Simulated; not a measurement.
CuI in the wurtzite structure at its r2SCAN geometry, run in a plane-wave code at 3 levels of theory. These are computed values for a non-magnetic cell that may be hypothetical; none is a measurement.

The PBE+SOC input:
```yaml
crystal:
  lattice:
    - [4.2464565337, 0.0, 0.0]
    - [-2.1232282669, 3.6775392343, 0.0]
    - [0.0, 0.0, 7.000558693]
  atoms:
    - { symbol: Cu, position: [0.3333333333, 0.6666666667, 0.001535162] }
    - { symbol: Cu, position: [0.6666666667, 0.3333333333, 0.501535162] }
    - { symbol: I, position: [0.3333333333, 0.6666666667, 0.373464838] }
    - { symbol: I, position: [0.6666666667, 0.3333333333, 0.873464838] }
kpoints:
  mp_grid: { grid: [12, 12, 4] }
  band_path:
    path:
      - [0.0, 0.0, 0.0]
      - [0.5, 0.0, 0.0]
      - [0.3333333333, 0.3333333333, 0.0]
      - [0.0, 0.0, 0.5]
      - [0.5, 0.0, 0.5]
      - [0.3333333333, 0.3333333333, 0.5]
    npoints: 1
hamiltonian:
  xc: pbe
scf:
  occupations: { method: fermi_dirac, width: 0.02 }
  n_extra_bands: 10
magnetization:
  noncollinear: true
  spin_orbit: true
output:
  forces: true
  stress: true
  eigenvalues: true
```

Main results, then, where recorded, the levels near the gap in eV from the Fermi energy (columns number the bands from 0), one row a point of the path (Γ, M, K, A, L, H):
```
Crystal: 4 atoms, lattice volume = 109.324 Å³
Symmetry: 12 space group operations + 12 with time reversal
Magnetic group: BNS 186.204 (UNI 1434)
```
```
Basis set: ecut = 420 eV, 2105 PW (Γ)
k-points: 57 of 576 (time reversal used)
SCF 1 converged in 10 iterations: F = -28283.507455 eV  dr2 = 1.58e-8
Free energy (F): -28283.507455 eV
Fermi energy:    9.129459 eV
--- Forces (eV/Å), atoms counted from 1 ---
  atom   1  Cu      0.00000      0.00000    -0.00738
  atom   2  Cu      0.00000      0.00000    -0.00738
  atom   3  I       0.00000      0.00000      0.00739
  atom   4  I       0.00000      0.00000      0.00739
--- Stress (GPa, compression-positive) ---
        1.185053       0.000000       0.000000
        0.000000       1.185053       0.000000
        0.000000       0.000000       1.215440
  P = ⅓ Tr σ = 1.1952 GPa (11.952 kbar)
```
```tsv
band_62	band_63	band_64	band_65	band_66	band_67	band_68	band_69	band_70	band_71	band_72	band_73	band_74	band_75	band_76	band_77
-1.483	-1.483	-1.353	-1.353	-0.996	-0.996	-0.582	-0.582	-0.527	-0.527	0.524	0.524	1.376	1.376	4.135	4.135
-2.429	-2.429	-2.316	-2.316	-2.230	-2.230	-1.703	-1.703	-1.398	-1.398	1.973	1.973	2.245	2.245	3.348	3.348
-2.341	-2.329	-2.329	-2.203	-2.027	-2.027	-2.015	-1.975	-1.936	-1.936	2.554	2.554	3.363	3.814	3.868	3.868
-2.006	-2.006	-1.194	-1.194	-1.194	-1.194	-0.964	-0.964	-0.964	-0.964	1.683	1.683	1.683	1.683	4.540	4.540
-2.470	-2.470	-1.921	-1.921	-1.921	-1.921	-1.825	-1.825	-1.825	-1.825	1.816	1.816	1.816	1.816	3.283	3.283
-2.326	-2.326	-2.321	-2.321	-2.208	-2.208	-1.813	-1.813	-1.789	-1.789	2.524	2.524	2.589	2.589	4.255	4.255
```

The PBE+SOC gap is direct at Γ: 1.05 eV.

r2SCAN. Against the first input these blocks differ (the band path and keys that only write files left aside):
```yaml
hamiltonian:
  xc: r2scan
scf:
  occupations: { method: fixed }
  n_extra_bands: 5
```
(magnetization left out)

```
Basis set: ecut = 500 eV, 2779 PW (Γ)
k-points: 57 of 576 (time reversal used)
SCF 1 converged in 8 iterations: F = -28319.282794 eV  dr2 = 1.61e-8
Free energy (F): -28319.282794 eV
Fermi energy:    8.251326 eV
--- Forces (eV/Å), atoms counted from 1 ---
  atom   1  Cu      0.00000      0.00000    -0.00159
  atom   2  Cu      0.00000      0.00000    -0.00159
  atom   3  I       0.00000      0.00000      0.00160
  atom   4  I       0.00000      0.00000      0.00160
--- Stress (GPa, compression-positive) ---
       -0.025469       0.000000       0.000000
        0.000000      -0.025469       0.000000
        0.000000       0.000000      -0.006073
  P = ⅓ Tr σ = -0.0190 GPa (-0.190 kbar)
```
```tsv
band_31	band_32	band_33	band_34	band_35	band_36	band_37	band_38
-0.738	-0.738	-0.079	0.000	0.000	1.715	2.474	5.232
-1.794	-1.624	-1.577	-1.008	-0.719	2.952	3.334	4.281
-1.597	-1.597	-1.325	-1.325	-1.254	3.430	4.853	4.853
-1.305	-0.398	-0.398	-0.398	-0.398	2.818	2.818	5.636
-1.855	-1.199	-1.199	-1.184	-1.184	2.832	2.832	4.285
-1.700	-1.582	-1.582	-1.121	-1.121	3.633	3.633	5.262
```

With r2SCAN the gap is 1.72 eV and direct, at Γ. The mean stress is close to zero (-0.02 GPa).

**Question.** Another run on the same cell gave
```
Basis set: ecut = 420 eV, 2105 PW (Γ)
k-points: 21 of 144 (time reversal used)
SCF 1 stopped early in 2 iterations: F = -28276.710762 eV  dr2 = 2.53e-5
SCF 2 stopped early in 7 iterations: F = -28284.879075 eV  dr2 = 2.70e-6
hybrid outer 1: dexx = +3.406e-2 eV, tail = 2.32e-4 eV
SCF 3 converged in 6 iterations: F = -28284.878666 eV  dr2 = 2.71e-10
hybrid outer 2: dexx = +1.723e-6 eV, tail = 1.26e-7 eV, Δε = 5.93e-3 eV, ΔF = 1.55e-3 eV/Å
SCF 4 converged in 2 iterations: F = -28284.878666 eV  dr2 = 1.12e-9
hybrid outer 3: dexx = +3.114e-9 eV, tail = 3.66e-9 eV, Δε = 2.09e-4 eV, ΔF = 5.20e-5 eV/Å
Free energy (F): -28284.878666 eV
Fermi energy:    7.471779 eV
--- Forces (eV/Å), atoms counted from 1 ---
  atom   1  Cu      0.00000      0.00000    -0.00571
  atom   2  Cu      0.00000      0.00000    -0.00571
  atom   3  I       0.00000      0.00000      0.00570
  atom   4  I       0.00000      0.00000      0.00570
--- Stress (GPa, compression-positive) ---
        1.392384       0.000000       0.000000
        0.000000       1.392384       0.000000
        0.000000       0.000000       1.386627
  P = ⅓ Tr σ = 1.3905 GPa (13.905 kbar)
```
```tsv
band_31	band_32	band_33	band_34	band_35	band_36	band_37	band_38
-0.865	-0.865	-0.084	0.000	0.000	2.707	3.521	6.310
-2.401	-2.226	-2.024	-1.275	-0.845	3.989	4.420	5.272
-2.251	-2.251	-1.735	-1.735	-1.551	4.422	6.092	6.092
-1.723	-0.454	-0.454	-0.454	-0.454	3.866	3.866	6.703
-2.489	-1.462	-1.462	-1.459	-1.459	3.868	3.868	5.314
-2.370	-2.074	-2.074	-1.358	-1.358	4.707	4.707	6.306
```
Which level of theory and mesh gave it?

**Answer.** It is HSE06, judged by the exchange loop and the size of the gap (a near hybrid could fit too), on 6×6×4; the blocks that differ from the first input, but for the band path:
```yaml
kpoints:
  mp_grid: { grid: [6, 6, 4] }
hamiltonian:
  xc: hse06
scf:
  occupations: { method: fixed }
  n_extra_bands: 5
```
(magnetization left out)
HSE06 gives a direct gap of 2.71 eV at Γ. At this geometry HSE06 finds +1.4 GPa, compression counted positive: its own equilibrium volume is larger. (The program warns that its thresholds are loose for a hybrid's stress.)

Small level splittings and stresses of the hybrids carry the error of their coarser meshes.

Totals of different functionals, or with and without spin-orbit coupling, can't be compared.

Only the levels marked +SOC include spin-orbit coupling.

The meshes of the hybrids are coarse, so their gaps aren't converged to the digits shown.

Cost: 6 timed runs behind this (inputs of 4 atoms) needed 31 s to 8.1 min of wall time each (median 80 s), on 2 threads (processor not recorded). Among them: PBE relaxation, 31 s; PBE band structure, 44 s; r2SCAN single point, 66 s; r2SCAN relaxation, 95 s; HSE06 single point, 8.1 min. Each time covers all that its run computed. The program was a development build.
